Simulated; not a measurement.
# MgSe: a single-point run

The task is a single-point run on MgSe. The structure is shown as the input types it.

Program: an electronic-structure code. Level of theory: DFT, r2SCAN, PAW with the program's default frozen-core files, scalar-relativistic. These are calculated values, not measurements.

**1. Starting point**

It takes space group Fm-3m (No. 225, cubic). Conventional cell: a = 5.451 Å, b = 5.451 Å, c = 5.451 Å, α = 90.00°, β = 90.00°, γ = 90.00°. Around Mg (site symmetry m-3m) lie 6 Se at 2.73 Å. Se (site symmetry m-3m) is surrounded by 6 Mg at 2.73 Å.

Structure file:

```
Mg Se
1.0
     0.00000    2.72550    2.72550
     2.72550    0.00000    2.72550
     2.72550    2.72550    0.00000
Mg Se
1 1
Cartesian
  0.0000 0.0000 0.0000
  2.7255 2.7255 2.7255
```

**2. Running it**

File input.yaml:

```yaml
crystal:
  lattice:
    - [0.0, 2.7255, 2.7255]
    - [2.7255, 0.0, 2.7255]
    - [2.7255, 2.7255, 0.0]
  atoms:
    - { symbol: Mg, position: [0.0, 0.0, 0.0] }
    - { symbol: Se, position: [0.5, 0.5, 0.5] }
kpoints:
  mp_grid: { grid: [9, 9, 9] }
  band_path:
    path:
      - [0.0, 0.0, 0.0]
      - [0.5, 0.0, 0.5]
      - [0.625, 0.25, 0.625]
      - [0.375, 0.375, 0.75]
      - [0.0, 0.0, 0.0]
      - [0.5, 0.5, 0.5]
      - [0.5, 0.25, 0.75]
      - [0.5, 0.0, 0.5]
    npoints: 6
scf:
  occupations: { method: fermi_dirac, width: 0.03 }
  max_iter: 60
hamiltonian:
  xc: r2scan
  pseudopotentials: { kind: paw }
output:
  forces: true
  stress: true
  eigenvalues: true
  efg: { contact_densities: true }
  populations: true
magnetization:
  spin_polarized: true
  initial_magnetization: 7
```

The run is started by

```
> dft run input.yaml --threads 1 --pin off --max-ram 2048MiB --backend cpu --events-out ev --progress --plain --runs-dir out
```

**Question.** How will this run end, and is anything wrong with its input?

This run ends as converged, with warnings (seeded moment not kept, stability check not made). Its log warns: «the starting moments were not kept: the SCF closed with an absolute magnetisation of 1.5e-6 μB, where they sum to 7 μB in size (2 sites) ...»

In the input, magnetization.spin_polarized is true; magnetization.initial_magnetization is 7. What could go wrong: unrealistic starting moment. The run ends with a total moment of 0.00 μB. It still converged here, which does not make the setting sound.

To check: delete magnetization.spin_polarized and magnetization.initial_magnetization (the default then holds).

Timing: of two timed runs behind this (inputs of 2 atoms), the shorter took 3.4 s of wall time and the longer 10 s, on one thread of Intel Xeon 6975P-C (Granite Rapids). The hosts were shared with other jobs. The program was a development build.
